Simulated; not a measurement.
NaAlSi, settings compared

Run with:

```bash
dft run input.yaml --threads 1 --pin off --max-ram 2560MiB --backend cpu --events-out ev --progress --plain --runs-dir out
```

Input:

```yaml
crystal:
  lattice:
    - [4.094481, 0.0, 0.0]
    - [0.0, 4.094481, 0.0]
    - [0.0, 0.0, 7.303004]
  atoms:
    - { symbol: Na, position: [0.25, 0.25, 0.618] }
    - { symbol: Na, position: [0.75, 0.75, 0.382] }
    - { symbol: Si, position: [0.25, 0.25, 0.217] }
    - { symbol: Si, position: [0.75, 0.75, 0.783] }
    - { symbol: Al, position: [0.75, 0.25, 0.0] }
    - { symbol: Al, position: [0.25, 0.75, 0.0] }
  symmetry: { tolerance: 0.0003 }
kpoints:
  mp_grid: { grid: [5, 5, 3], shift: [0, 0, 0] }
magnetization:
  spin_polarized: false
scf:
  occupations: { method: fermi_dirac }
hamiltonian:
  pseudopotentials: { kind: paw }
  xc: pbe
basis:
  ecutwfc: 420
output:
  forces: true
  stress: true
  eigenvalues: true
  write_density: true
  write_potential: true
  elf: true
  volumetric_format: npy
```

Origin of the cell: a known structure type with other elements, at an estimated volume, so it need not be a known compound.

The smearing width isn't typed, so it takes its default of 0.1 eV.

Output of this run (shortened):

```
SCF iter   1: F=—  HF=-5319.957794 eV  Δρ=2.25e-3  dr2=2.06e-2
SCF iter   2: F=—  HF=-5319.955395 eV  Δρ=1.37e-3  dr2=7.35e-3
SCF iter   3: F=—  HF=-5319.954368 eV  Δρ=5.56e-4  dr2=7.49e-4
SCF iter   4: F=—  HF=-5319.954145 eV  Δρ=1.65e-4  dr2=1.15e-4
SCF iter   5: F=—  HF=-5319.954119 eV  Δρ=6.28e-5  dr2=6.11e-6
SCF iter   6: F=—  HF=-5319.954257 eV  Δρ=2.13e-5  dr2=5.23e-7
SCF iter   7: F=-5319.954257 eV  HF=-5319.954257 eV  Δρ=3.06e-6  dr2=2.05e-8
SCF 1 converged in 7 iterations: F = -5319.954257 eV  dr2 = 2.05e-8
SCF converged after 7 iterations
Free energy (F): -5319.954257 eV
Harris-Foulkes:  -5319.954257 eV  (|F-HF|=8.37e-10)
Internal energy: -5319.901120 eV  (E = F + TS)
E sigma→0 (E₀):  -5319.927689 eV
Entropy (-TS):   -0.053137 eV (-8.856 meV/atom)
Fermi energy:    5.776002 eV
--- Per-component energies (eV) ---
  E_band       = -391.516685
  E_kinetic    = 366.449103
  E_local      = -2866.662943  (includes V_loc(G=0)·N_el)
  E_nonlocal   = 302.985425
  E_hartree    = 1074.062037
  E_xc         = -267.384701
  E_vxc        = -251.037202  (∫ρ·V_xc dr)
  E_paw        = -2486.132852  (= ΣΔE_a)
  E_vpaw       = -91.373301  (= ΣTr[D̂ρ^β])
  E_aug_tail   = -0.000036  (compensation charges beyond the density's cutoff)
  E_ewald      = -1443.217153
  E_smearing   = -0.053137  (= −TS)
  Σ components = -5319.954257   (vs F -5319.954257, Δ=0.00e0)
--- Forces (eV/Å), atoms counted from 1 ---
  atom   1  Na     0.000000     0.000000     0.388675
  atom   2  Na     0.000000     0.000000    -0.388675
  atom   3  Si    -0.000000     0.000000    -0.550539
  atom   4  Si    -0.000000     0.000000     0.550539
  atom   5  Al     0.000000     0.000000    -0.000000
  atom   6  Al     0.000000     0.000000     0.000000
  max |Σ_I F_I| component: 9.02e-17 eV/Å
--- Stress (GPa, compression-positive) ---
        0.892667       0.000000       0.000000
        0.000000       0.892667       0.000000
        0.000000       0.000000      -0.240110
  P = ⅓ Tr σ = 0.5151 GPa (5.151 kbar)
```

The same input was run again with these changes:

1. `scf.eigensolver.kind` default → davidson; `basis.precision` default → f64
2. `hamiltonian.dispersion` default → d4
3. `crystal.symmetry` { tolerance: 0.0003 } → { detect: false }
4. `scf.occupations` { method: fermi_dirac } → default; `scf.max_iter` default → 100

```csv
run,end,SCF iterations,P (GPa),max force component (eV/Å),gap on mesh (eV),moment (μB),ΔE(σ→0) (meV/atom)
base,converged,7,0.52,0.551,none,–,0
1,converged,6,0.52,0.551,none,–,0.00
2,converged,7,-0.91,0.577,none,–,–
3,converged,7,0.52,0.551,none,–,0.00
4,input refused,0,–,–,–,–,–
```

Energies are compared only where functional, datasets, charge and starting cell are the same.

Caveats of the base run: the k mesh is coarse if the cell is a metal.

The base run took 3.8 s on 1 thread of Intel(R) Xeon(R) Platinum 8259CL CPU @ 2.50GHz (Skylake/Cascade Lake) (shared host), peak memory 0.48 GiB, from the program's own first density.
